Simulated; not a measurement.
Could GaO exist in this structure?

Plane-wave DFT with scalar-relativistic PAW potentials. The crystal relaxes under PBE to P-6m2 with a = 3.101 Å, c = 14.550 Å, 15.15 Å³/atom. No spin polarisation. The structure is a made-up candidate, not known to be the stable one.

```yaml
crystal:
  lattice:
    - [3.10125, 0.00000, 0.00000]
    - [-1.55062, 2.68576, 0.00000]
    - [0.00000, 0.00000, 14.54988]
  atoms:
    - { symbol: Ga, position: [0.33333, 0.66667, 0.41393] }
    - { symbol: Ga, position: [0.33333, 0.66667, 0.58607] }
    - { symbol: Ga, position: [0.00000, 0.00000, 0.08607] }
    - { symbol: Ga, position: [0.00000, 0.00000, 0.91393] }
    - { symbol: O, position: [0.66667, 0.33333, 0.13631] }
    - { symbol: O, position: [0.66667, 0.33333, 0.86369] }
    - { symbol: O, position: [0.00000, 0.00000, 0.36366] }
    - { symbol: O, position: [0.00000, 0.00000, 0.63634] }
```

**Question.** Test it against the elements, against displacements at the zone centre and against strain.

**Answer.**
- Energy over the elements: -1.431 eV/atom (PBE, standard states in the same functional, gases uncorrected)
- Optical modes at Γ: all 21 real, 11 to 490 cm⁻¹ (PBE, without the LO-TO term)
- Least eigenvalue of the elastic tensor: 10 GPa (PBEsol)

It passes all three tests. So it is a local minimum against everything tried and bound against the elements. Modes at other wave vectors, other structures and decomposition into other compounds weren't tested here. The modes and the tensor belong to cells relaxed at their own level (13.60 Å³/atom for the tensor), not to the cell shown; modes and shear constants soften as a cell grows, so the larger cell shown may fail a test that the smaller one passes.

The cell holds layers, and where no dispersion correction was added their binding is poorly described.

Cost: 3 runs of about 24 core-minutes in all, on Intel Xeon 6975P-C (Granite Rapids) (shared hosts).